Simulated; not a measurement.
# Rb2S (antifluorite) under strain

Rb2S (antifluorite), relaxed with r2SCAN in a PAW code. It is cubic, Fm-3m (No. 225); a = 7.769 Å in the conventional setting, 39.08 Å³ an atom. Around S lie 8 Rb at 3.36 Å; around Rb lie 4 S at 3.36 Å.

The axes x, y and z are those of this cell:
```
S Rb
1.0
     0.00000    3.88448    3.88448
     3.88448    0.00000    3.88448
     3.88448    3.88448    0.00000
S Rb
1 2
Direct
  0.00000 0.00000 0.00000
  0.25000 0.25000 0.25000
  0.75000 0.75000 0.75000
```

Unstrained: The PBE gap is indirect, 2.015 eV (X to Γ), below the direct gap of 2.387 eV at Γ. r2SCAN gives an indirect gap of 2.361 eV, from X to Γ; the least direct gap is 2.732 eV at Γ. HSE06 gives an indirect gap of 2.917 eV, from X to Γ; the least direct gap is 3.295 eV at Γ. Meshes: PBE 6×6×6, r2SCAN 6×6×6, HSE06 4×4×4. Strains are changes of length per length, and xy shears are angles. After each strain the atoms were relaxed again with r2SCAN within the symmetry that the strain leaves, so tilts or polar shifts that break it weren't tested; points keep the names that they have in the unstrained zone. Spin-unpolarised throughout; all numbers are computed.

Changes of the least gap in eV (an overlap counts as a negative gap):

| strain | volume change (%) | space group | PBE | r2SCAN | HSE06 | energy rise, r2SCAN (meV/atom) |
| --- | --- | --- | --- | --- | --- | --- |
| uniaxial -2.93 % along [111] | -2.9 | R-3m | +0.055 | +0.053 | +0.063 | 2.9 |
| xy shear, engineering strain (angle) -5.19 % | -0.1 | Immm | -0.024 | -0.024 | – | 2.2 |

Uniaxial -2.93 % along [111], other directions held. HSE06: the gap goes from 2.917 to 2.980 eV (+0.063 eV). Stress change with r2SCAN, compression positive: xx +0.55, yy +0.55, zz +0.55, xy +0.13, xz +0.13, yz +0.13 GPa.

Xy shear, engineering strain (angle) -5.19 %. r2SCAN: the gap goes from 2.361 to 2.337 eV (-0.024 eV). Stress change with r2SCAN, compression positive: xx +0.01, yy +0.01, zz +0.02, xy +0.35 GPa.

The meshes of the hybrids are coarse, so their gaps aren't converged to the digits shown.

Run times: 11 timed runs behind this (inputs of 3 atoms) took 2.6 to 94 s of wall time each (median 8.8 s), on 2 to 4 threads of Intel Xeon Platinum 8375C (Ice Lake), where recorded. Among them: PBE band structure, 2.6 s on 2 threads; PBE single point (2 runs), 4.3 to 4.9 s each on 4 threads; PBE relaxation, 5.7 s on 2 threads; r2SCAN single point (3 runs), 4.7 to 10 s each on 2 to 4 threads; r2SCAN relaxation, 14 s on 2 threads; HSE06 single point (2 runs), 62 to 94 s each on 2 to 4 threads. The times give a sense of scale, and aren't a controlled comparison. Some hosts were shared with other jobs. The program was a development build.
